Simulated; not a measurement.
# Two self-consistent states of CuF2, rutile type

Aim: solve CuF2, rutile type (a structure type of another compound, with these elements put in) from each of its saved states, at one geometry and mesh, and see which is lowest and how they differ.

Computed, not measured: unnamed code, DFT, r2SCAN, with U_eff = 5.34 eV on Cu d, plane waves, PAW.

## Step 1: The system as given

The structure is tetragonal, space group P4_2/mnm (No. 136). Conventional cell: a = 4.836 Å, b = 4.836 Å, c = 3.179 Å, α = 90.00°, β = 90.00°, γ = 90.00°. Cu (site symmetry mmm) is surrounded by 6 F at 2.08 Å. F (site symmetry m2m) is surrounded by 3 Cu at 2.08 Å.

Structure file:

```cif
data_structure
_symmetry_space_group_name_H-M 'P 1'
_symmetry_Int_Tables_number 1
_cell_length_a 4.8358
_cell_length_b 4.8358
_cell_length_c 3.1788
_cell_angle_alpha 90.000
_cell_angle_beta 90.000
_cell_angle_gamma 90.000
_cell_volume 74.34
loop_
_atom_site_label
_atom_site_type_symbol
_atom_site_fract_x
_atom_site_fract_y
_atom_site_fract_z
_atom_site_occupancy
Cu1 Cu 0.00000 0.00000 0.00000 1
Cu2 Cu 0.50000 0.50000 0.50000 1
F1 F 0.30400 0.30400 0.00000 1
F2 F 0.69600 0.69600 0.00000 1
F3 F 0.80400 0.19600 0.50000 1
F4 F 0.19600 0.80400 0.50000 1
```

The states: A, Cu1 up, Cu2 down (collinear spin); B, Cu1 up, Cu2 up (collinear spin). Each run reads its own saved solution as saved_state.

## Step 2: State A: the run

File input.yaml:

```yaml
crystal:
  lattice:
    - [4.83580638, 0.0, 0.0]
    - [0.0, 4.83580638, 0.0]
    - [0.0, 0.0, 3.17882543]
  atoms:
    - { symbol: Cu, position: [0.0, 0.0, 0.0], spin: 1.0 }
    - { symbol: Cu, position: [0.5, 0.5, 0.5], spin: -1.0 }
    - { symbol: F, position: [0.304, 0.304, 0.0] }
    - { symbol: F, position: [0.696, 0.696, 0.0] }
    - { symbol: F, position: [0.804, 0.196, 0.5] }
    - { symbol: F, position: [0.196, 0.804, 0.5] }
kpoints:
  mp_grid: { grid: [5, 5, 7], shift: [0, 0, 0] }
  band_path:
    path:
      - [0.0, 0.0, 0.0]
      - [0.0, 0.5, 0.0]
      - [0.5, 0.5, 0.0]
      - [0.0, 0.0, 0.0]
      - [0.0, 0.0, 0.5]
      - [0.0, 0.5, 0.5]
      - [0.5, 0.5, 0.5]
      - [0.0, 0.0, 0.5]
      - [0.0, 0.5, 0.0]
      - [0.0, 0.5, 0.5]
      - [0.5, 0.5, 0.0]
    npoints: 6
magnetization:
  spin_polarized: true
scf:
  occupations: { method: fermi_dirac }
  lower_state_search: "off"
  max_iter: 200
hamiltonian:
  pseudopotentials: { kind: paw }
  xc: r2scan
  hubbard:
    projectors: all-electron-ortho-atomic
    sites: [{ species: Cu, l: d, u_eff: 5.34 }]
basis:
  ecutwfc: 500
  fft_grid_basis: typed
output:
  forces: true
  stress: true
  eigenvalues: true
  bader: true
  populations: true
  elf: true
  write_potential: true
  volumetric_format: npy
  dos:
    e_range: [-12, 8]
    de: 0.05
    projected: { site_lists: { Cu: [Cu], F: [F] } }
  write_density: true
checkpoint:
  read: saved_state
```

Run with:

```bash
> dft run input.yaml --threads 1 --pin off --max-ram 2560MiB --backend cpu --events-out ev --progress --plain --runs-dir out
```

Standard output, shortened:

```text
Warning: RAYON_NUM_THREADS=1 ignored (pool sized by the plan → 1); use --threads N
Cu: projections on atomic orbitals take those of the free atom [Ne] 3s2 3p6 3d10 4s1, of charge +0.00 (hamiltonian.pseudopotentials.projection_atoms); the dataset's partial waves leave at most 2.0e-6 of an orbital's norm unspanned inside its sphere
F: projections on atomic orbitals take those of the free atom [He] 2s2 2p5, of charge +0.00 (hamiltonian.pseudopotentials.projection_atoms); the dataset's partial waves leave at most 1.6e-8 of an orbital's norm unspanned inside its sphere
[...]
Pseudopotentials: kind: paw
Pseudopotential: Cu, paw, valence charge 19, recommended cutoff 500 eV (meta_gga), Cu.paw
Pseudopotential: F, paw, valence charge 7, recommended cutoff 500 eV (meta_gga), F.paw
Functional definition: r2SCAN
[...]
Crystal: 6 atoms, lattice volume = 74.337 Å³
Basis set: ecut = 500 eV, 1899 PW (Γ), exchange–correlation on 144×144×96 points (64 copies of the dense FFT grid, shifted against one another)
Bands: 41, of which v1, the nominal top of the filled ones, is band 33 counted from 1 (32 counted from 0)
Symmetry: 8 space group operations
Space group: Cmmm (ITA 65), of the structure as read, at distance tolerance 4.2e-5 Å
Magnetic group: BNS 136.498 (UNI 1158), of the structure as read, at distance tolerance 4.2e-5 Å
k-points: 36 of 175
[...]
Starting moments: Σ|m| = 2 μB on 2 of 6 sites; this step starts from the density that it was given
[...]
Free energy (F): -16499.094084 eV
[...]
E sigma→0 (E₀):  -16499.094084 eV
Entropy (-TS):   -0.000000 eV (-0.000 meV/atom)
Fermi energy:    4.968659 eV
[...]
--- Forces (eV/Å), atoms counted from 1 ---
  atom   1  Cu     0.00000000     0.00000000     0.00000000
  atom   2  Cu     0.00000000     0.00000000     0.00000000
  atom   3  F     -0.55451987    -0.55451987     0.00000000
  atom   4  F      0.55451987     0.55451987     0.00000000
  atom   5  F     -0.55450925     0.55450925     0.00000000
  atom   6  F      0.55450925    -0.55450925     0.00000000
[...]
--- Stress (GPa, compression-positive) ---
      -12.251152       0.000069       0.000000
        0.000069     -12.251152       0.000000
        0.000000       0.000000      -3.225449
  P = ⅓ Tr σ = -9.2426 GPa (-92.426 kbar)
--- Band table (eV; the first three rows and the last of 72) ---
[...]
Occupation matrices written to <dir>
--- Löwdin populations: 6 sites ---
  site symbol       q [e]    m [muB]
     0     Cu     17.4840     0.8602
     1     Cu     17.4840    -0.8602
     2      F      7.6816     0.0215
     3      F      7.6816     0.0215
     4      F      7.6816    -0.0215
     5      F      7.6816    -0.0215
  spilling = 0.004630 (of n_electrons = 66.000000)
--- Bader charges: 6 sites ---
  site symbol  charge [e]  shift [e]    m [muB]
     0     Cu      1.5112     0.0031     0.8880
     1     Cu      1.5112     0.0031    -0.8880
     2      F     -0.7556     0.0016     0.0215
     3      F     -0.7556     0.0016     0.0215
     4      F     -0.7556     0.0016    -0.0215
     5      F     -0.7556     0.0016    -0.0215
  estimated error of the sums over rays = 2.2e-4 e
```

Run time: 1.7 min. Hardware: 1 thread of an x86-64 CPU, shared host; peak memory 0.81 GiB.

## Step 3: What state A looks like

States per cell by energy window, from dos.tsv and pdos.tsv (tetrahedra; eV from the Fermi level):

| from | to | total | up | down | Cu d | F p |
| --- | --- | --- | --- | --- | --- | --- |
| -9.0 | -8.0 | 2.00 | 1.00 | 1.00 | 1.68 | 0.28 |
| -8.0 | -7.0 | 0.11 | 0.06 | 0.06 | 0.04 | 0.06 |
| -7.0 | -6.0 | 11.28 | 5.64 | 5.64 | 8.50 | 2.56 |
| -6.0 | -5.0 | 5.72 | 2.86 | 2.86 | 3.47 | 2.06 |
| -5.0 | -4.0 | 6.63 | 3.32 | 3.32 | 1.69 | 4.69 |
| -4.0 | -3.0 | 7.22 | 3.61 | 3.61 | 1.28 | 5.78 |
| -3.0 | -2.0 | 7.72 | 3.87 | 3.87 | 0.97 | 6.69 |
| -2.0 | -1.0 | 1.29 | 0.65 | 0.65 | 0.42 | 0.86 |
| -1.0 | 0.0 | 0.00 | 0.00 | 0.00 | 0.00 | 0.00 |
| 0.0 | 1.0 | 0.00 | 0.00 | 0.00 | 0.00 | 0.00 |
| 1.0 | 2.0 | 2.00 | 1.00 | 1.00 | 1.73 | 0.22 |
| 2.0 | 3.0 | 0.00 | 0.00 | 0.00 | 0.00 | 0.00 |
| 3.0 | 4.0 | 0.06 | 0.03 | 0.03 | 0.00 | 0.00 |
| 4.0 | 5.0 | 0.27 | 0.13 | 0.13 | 0.00 | 0.03 |

On the mesh the valence top lies at -1.59 eV and the conduction bottom at 1.56 eV on this scale.

Gathered by element (positive charge: electrons given up): Löwdin charges also hold the electrons that the projection spills.

| element | atoms | Bader charge (e) | Bader volume (Å³) | Löwdin charge (e) | Bader moment, size (μB) |
| --- | --- | --- | --- | --- | --- |
| Cu | 2 | +1.51 | 9.4 | +1.52 | 0.89 |
| F | 4 | -0.76 | 13.9 | -0.68 | 0.02 |

Löwdin charges rest on a small set of atomic orbitals that misses 0.5 % of the electrons, so they need not add up to the cell's charge and can differ from Bader's even in sign.

Occupation eigenvalues of the Hubbard shells:

| atom | shell | spin | eigenvalues |
| --- | --- | --- | --- |
| Cu1 | d | up | 0.99 0.99 0.99 0.99 1.00 |
| Cu1 | d | down | 0.12 0.99 0.99 0.99 1.00 |
| Cu2 | d | up | 0.12 0.99 0.99 0.99 1.00 |
| Cu2 | d | down | 0.99 0.99 0.99 0.99 1.00 |

The main site moments: Cu1 up, Cu2 down.

## Step 4: State B: the run

Edit input.yaml of step 2 so:

```diff
@@ -7,3 +7,3 @@
     - { symbol: Cu, position: [0.0, 0.0, 0.0], spin: 1.0 }
-    - { symbol: Cu, position: [0.5, 0.5, 0.5], spin: -1.0 }
+    - { symbol: Cu, position: [0.5, 0.5, 0.5], spin: 1.0 }
     - { symbol: F, position: [0.304, 0.304, 0.0] }
@@ -12,18 +12,5 @@
     - { symbol: F, position: [0.196, 0.804, 0.5] }
+  symmetry: { detect: false, time_reversal: true }
 kpoints:
   mp_grid: { grid: [5, 5, 7], shift: [0, 0, 0] }
-  band_path:
-    path:
-      - [0.0, 0.0, 0.0]
-      - [0.0, 0.5, 0.0]
-      - [0.5, 0.5, 0.0]
-      - [0.0, 0.0, 0.0]
-      - [0.0, 0.0, 0.5]
-      - [0.0, 0.5, 0.5]
-      - [0.5, 0.5, 0.5]
-      - [0.0, 0.0, 0.5]
-      - [0.0, 0.5, 0.0]
-      - [0.0, 0.5, 0.5]
-      - [0.5, 0.5, 0.0]
-    npoints: 6
 magnetization:
```

Run with:

```bash
> dft run input.yaml --threads 1 --pin off --max-ram 2560MiB --backend cpu --events-out ev --progress --plain --runs-dir out
```

Standard output, shortened:

```text
Warning: RAYON_NUM_THREADS=1 ignored (pool sized by the plan → 1); use --threads N
Cu: projections on atomic orbitals take those of the free atom [Ne] 3s2 3p6 3d10 4s1, of charge +0.00 (hamiltonian.pseudopotentials.projection_atoms); the dataset's partial waves leave at most 2.0e-6 of an orbital's norm unspanned inside its sphere
F: projections on atomic orbitals take those of the free atom [He] 2s2 2p5, of charge +0.00 (hamiltonian.pseudopotentials.projection_atoms); the dataset's partial waves leave at most 1.6e-8 of an orbital's norm unspanned inside its sphere
[...]
[... 4 set-up lines as earlier in the session ...]
[...]
Crystal: 6 atoms, lattice volume = 74.337 Å³
[...]
--- Stress (GPa, compression-positive) ---
      -12.167333      -0.000152       0.002331
       -0.000070     -12.167294      -0.000507
        0.002290      -0.000309      -3.243297
  P = ⅓ Tr σ = -9.1926 GPa (-91.926 kbar)
--- Band table (eV; the first three rows and the last of 176) ---
[...]
Occupation matrices written to <dir>
--- Löwdin populations: 6 sites ---
  site symbol       q [e]    m [muB]
     0     Cu     17.4826     0.8649
     1     Cu     17.4826     0.8649
     2      F      7.6822     0.0613
     3      F      7.6822     0.0613
     4      F      7.6822     0.0613
     5      F      7.6822     0.0613
  spilling = 0.004637 (of n_electrons = 66.000000)
--- Bader charges: 6 sites ---
  site symbol  charge [e]  shift [e]    m [muB]
     0     Cu      1.5121     0.0031     0.8975
     1     Cu      1.5121     0.0031     0.8975
     2      F     -0.7560     0.0016     0.0513
     3      F     -0.7560     0.0016     0.0513
     4      F     -0.7561     0.0016     0.0513
     5      F     -0.7561     0.0016     0.0513
  estimated error of the sums over rays = 2.2e-4 e
```

It took 2.9 min on 1 thread of an x86-64 CPU, shared host; peak memory 0.95 GiB.

## Step 5: State B: levels and charges

Counts of states in windows (eV from the Fermi level; tetrahedra), total and projected:

| from | to | total | up | down | Cu d | F p |
| --- | --- | --- | --- | --- | --- | --- |
| -9.0 | -8.0 | 1.79 | 1.79 | 0.00 | 1.50 | 0.26 |
| -8.0 | -7.0 | 0.26 | 0.26 | 0.00 | 0.20 | 0.05 |
| -7.0 | -6.0 | 10.91 | 6.93 | 3.98 | 8.14 | 2.52 |
| -6.0 | -5.0 | 5.97 | 1.79 | 4.17 | 3.83 | 1.96 |
| -5.0 | -4.0 | 5.81 | 2.89 | 2.92 | 1.38 | 4.16 |
| -4.0 | -3.0 | 7.61 | 3.35 | 4.26 | 1.51 | 5.94 |
| -3.0 | -2.0 | 8.43 | 4.72 | 3.71 | 1.08 | 7.26 |
| -2.0 | -1.0 | 1.21 | 0.25 | 0.96 | 0.39 | 0.81 |
| -1.0 | 0.0 | 0.00 | 0.00 | 0.00 | 0.00 | 0.00 |
| 0.0 | 1.0 | 0.00 | 0.00 | 0.00 | 0.00 | 0.00 |
| 1.0 | 2.0 | 1.15 | 0.00 | 1.15 | 1.02 | 0.10 |
| 2.0 | 3.0 | 0.85 | 0.00 | 0.85 | 0.72 | 0.12 |
| 3.0 | 4.0 | 0.05 | 0.03 | 0.02 | 0.00 | 0.00 |
| 4.0 | 5.0 | 0.25 | 0.14 | 0.11 | 0.00 | 0.02 |

On the mesh the valence top lies at -1.49 eV and the conduction bottom at 1.33 eV on this scale.

Gathered by element (positive charge: electrons given up): Löwdin charges also hold the electrons that the projection spills.

| element | atoms | Bader charge (e) | Bader volume (Å³) | Löwdin charge (e) | Bader moment, size (μB) |
| --- | --- | --- | --- | --- | --- |
| Cu | 2 | +1.51 | 9.4 | +1.52 | 0.90 |
| F | 4 | -0.76 | 13.9 | -0.68 | 0.05 |

Löwdin charges rest on a small set of atomic orbitals that misses 0.5 % of the electrons, so they need not add up to the cell's charge and can differ from Bader's even in sign.

Eigenvalues of the corrected shells' occupation matrices:

| atom | shell | spin | eigenvalues |
| --- | --- | --- | --- |
| Cu1 | d | up | 0.99 0.99 0.99 0.99 1.00 |
| Cu1 | d | down | 0.12 0.99 0.99 0.99 1.00 |
| Cu2 | d | up | 0.99 0.99 0.99 0.99 1.00 |
| Cu2 | d | down | 0.12 0.99 0.99 0.99 1.00 |

The main site moments: Cu1 up, Cu2 up.

## Step 6: The states side by side

| state | free energy (meV/atom) | largest site moment (μB) | size of the net moment (μB/cell) | gap (eV) | pressure (GPa) | largest force (eV/Å) | SCF cycles |
| --- | --- | --- | --- | --- | --- | --- | --- |
| A | 0.0 | 0.88 | 0.00 | 3.11 | -9.2 | 0.78 | 12 |
| B | 1.2 | 0.88 | 2.00 | 2.81 | -9.2 | 0.77 | 10 |

**Reading.** State A lies lowest, 1.2 meV per atom under state B. Gaps that take in a band path and gaps read on the mesh alone aren't sampled alike. Every run converged, so convergence alone does not show that a state is the lowest.
